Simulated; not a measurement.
# Formation energy of BiSe in the NiAs-type structure

Method: PBE, scalar-relativistic; no spin polarisation; PAW, 420 eV, 10×10×6 k-mesh, Gaussian smearing of 0.05 eV; PAW files: the program's generated set soft_2.

The start was a prototype's sites filled with these elements. The Crystallography Open Database lists the compound in space group Fm-3m (rock salt), so this is a trial structure.

Symmetry: P6_3/mmc, No. 194, hexagonal system. The conventional cell has a = 4.439 Å, b = 4.439 Å, c = 7.073 Å, α = 90.00°, β = 90.00°, γ = 120.00°. Bi (site symmetry -3m) is surrounded by 6 Se at 3.11 Å and 2 Bi at 3.54 Å. Se (site symmetry -6m2) has 6 Bi at 3.11 Å as nearest neighbours. (Shells end 15 % past the nearest neighbour.)

The elements were computed in their standard states with the same datasets, cutoff and functional. Total energies depend on the potentials used, so only differences within one code and one set of settings carry meaning.

Energy of the relaxed cell (4 atoms, smearing extrapolated to zero): -35731.776 eV. Elements, in eV/atom: Bi -12396.551, Se -5469.079.

Question: What is the formation energy?

Answer: [-35731.776 − (2 × -12396.551 + 2 × -5469.079)] / 4 = -0.13 eV/atom, or -12 kJ per mole of atoms.

The value is for 0 K, without zero-point energy. Uncorrected semilocal values for oxides, chalcogenides and halides often miss by tenths of an eV an atom. A negative value shows stability against the elements alone, not against other compounds or structures.

These numbers lack spin–orbit coupling.

The PBE single point behind this (4 atoms in its input) took 40 s of wall time on 2 threads of Arm Neoverse V2, with a peak memory of 0.71 GiB. Command: `dft run input.yaml --threads 2 --pin off --max-ram 2662MiB --backend cpu --events-out ev --progress --plain --runs-dir out`. The host was shared, and the program was a development build.
